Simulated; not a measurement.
# Sn₃GeSe₄: competing structures

Theory: DFT PBE, scalar-relativistic, plane waves, PAW. All cells share a 420 eV cutoff and Γ-centred k meshes spaced at most about 0.3 Å⁻¹ (about 0.25 or finer for metals, 2π included). No spin polarisation.

Energies over the elements count from the elements' standard structures at the same level, with no fitted energy shifts. The references include grey tin.

All energies are static (0 K, no zero-point motion). Only the structures computed here compete, so a lower one can exist. The k mesh leaves some 4 meV/atom of noise in the energy of each metallic cell. The zero gap of Pm, Cmmm, Pm-3m may come from the functional, which often closes small gaps. The reference form of Se is held partly by dispersion forces, which this level lacks.

Invented guesses were relaxed alike, and ends that match in structure were merged. ΔE counts from the first row. Coordination counts Se atoms around Ge and Sn (those within 1.25 times the shortest such distance or 1.15 times the sum of covalent radii; a plus sign parts nearer from farther groups; the shortest distance is added where it is long for a bond; a slash parts the counts of unlike sites). The ends were matched against large subsets of the Crystallography Open Database and the Materials Project, so a missing match doesn't prove that a structure is unreported.

```json
{"#": "1", "reached from": "a relaxed cell, shaken at random and relaxed again", "type and space group": "Pm (No. 6)", "atoms": "8", "Å³/atom": "27.2", "coordination": "Sn 3+3/6, Ge 3+3", "ΔE (meV/atom)": "0", "gap on mesh (eV)": "0.00", "in databases": "no match"}
{"#": "2", "reached from": "Sn and Ge ordered on rock salt sites", "type and space group": "Cmmm (No. 65)", "atoms": "8", "Å³/atom": "26.6", "coordination": "Sn 6, Ge 6 from 2.9 Å", "ΔE (meV/atom)": "9", "gap on mesh (eV)": "0.00", "in databases": "no match"}
{"#": "3", "reached from": "Sn and Ge ordered on rock salt sites", "type and space group": "I4/mmm (No. 139)", "atoms": "8", "Å³/atom": "26.6", "coordination": "Sn 6, Ge 6 from 2.9 Å", "ΔE (meV/atom)": "15", "gap on mesh (eV)": "0.00", "in databases": "no match"}
{"#": "4", "reached from": "Sn and Ge ordered on rock salt sites", "type and space group": "Pm-3m (No. 221)", "atoms": "8", "Å³/atom": "26.6", "coordination": "Sn 6, Ge 6 from 3.0 Å", "ΔE (meV/atom)": "19", "gap on mesh (eV)": "0.00", "in databases": "no match"}
```

The lowest: Space group Pm (No. 6), monoclinic, a = 7.330 Å, b = 4.201 Å, c = 7.484 Å, β = 108.9°. Around Sn on its first site lie 6 Se at 2.94–3.08 Å; around Sn on its second site lie 6 Se at 2.92–3.11 Å; Sn on its third site has 3 Se at 2.85–2.88 Å and 3 Se at 3.29–3.30 Å; Ge is surrounded by 3 Se at 2.66–2.73 Å and 3 Se at 3.18–3.27 Å; Se on its first site has 1 Ge at 2.66 Å, 4 Sn at 2.94–3.11 Å and 1 Sn at 3.30 Å; 3 more sites not described. Its energy over the elements is −0.37 eV/atom. It lies below the elements, which doesn't yet make it stable against other compounds or structures. An observed structure of this formula, if there is one, may be missing.

Space group Pm (No. 6). a = 7.330 Å, b = 4.201 Å, c = 7.484 Å, α = 90.00°, β = 108.94°, γ = 90.00°
```json
{"atom": "Sn", "site": "1a", "symmetry": "m", "x": "0.5034", "y": "0.0000", "z": "0.0060"}
{"atom": "Sn", "site": "1a", "symmetry": "m", "x": "0.0046", "y": "0.0000", "z": "0.5105"}
{"atom": "Sn", "site": "1b", "symmetry": "m", "x": "0.5082", "y": "0.5000", "z": "0.5231"}
{"atom": "Ge", "site": "1b", "symmetry": "m", "x": "0.0058", "y": "0.5000", "z": "0.0341"}
{"atom": "Se", "site": "1b", "symmetry": "m", "x": "0.7589", "y": "0.5000", "z": "0.2275"}
{"atom": "Se", "site": "1a", "symmetry": "m", "x": "0.2239", "y": "0.0000", "z": "0.2207"}
{"atom": "Se", "site": "1a", "symmetry": "m", "x": "0.7462", "y": "0.0000", "z": "0.7413"}
{"atom": "Se", "site": "1b", "symmetry": "m", "x": "0.2490", "y": "0.5000", "z": "0.7369"}
```

The second: Space group Cmmm (No. 65), orthorhombic, a = 8.444 Å, b = 11.934 Å, c = 4.217 Å. Around Sn on a site of symmetry 2/m lie 6 Se at 2.98–2.99 Å; Sn on a site of symmetry mmm is surrounded by 6 Se at 3.05 Å; Ge has 6 Se at 2.91 Å; around Se on a site of symmetry m2m lie 1 Ge at 2.91 Å and 5 Sn at 2.98–3.05 Å; 1 more site not described. Counting Se atoms around Ge and Sn, the first has Sn 3+3/6, Ge 3+3 and the second has Sn 6, Ge 6 from 2.9 Å. Shaken at random and relaxed again, row 2 falls into row 1, 9 meV/atom lower, so it is a saddle point or a shallow minimum. Cells without such a test can be saddle points.

```yaml
crystal:
  lattice:
    - [4.22225, -5.96723, 0.00000]
    - [4.22225, 5.96723, 0.00000]
    - [0.00000, 0.00000, 4.21681]
  atoms:
    - { symbol: Sn, position: [0.00000, 0.50000, 0.50000] }
    - { symbol: Sn, position: [0.50000, 0.00000, 0.50000] }
    - { symbol: Sn, position: [0.50000, 0.50000, 0.00000] }
    - { symbol: Ge, position: [0.00000, 0.00000, 0.00000] }
    - { symbol: Se, position: [0.75585, 0.24415, 0.00000] }
    - { symbol: Se, position: [0.76169, 0.76169, 0.50000] }
    - { symbol: Se, position: [0.23831, 0.23831, 0.50000] }
    - { symbol: Se, position: [0.24415, 0.75585, 0.00000] }
```

Some structure types and database cells were kept out of the candidates from the start, so a known form may be missing.
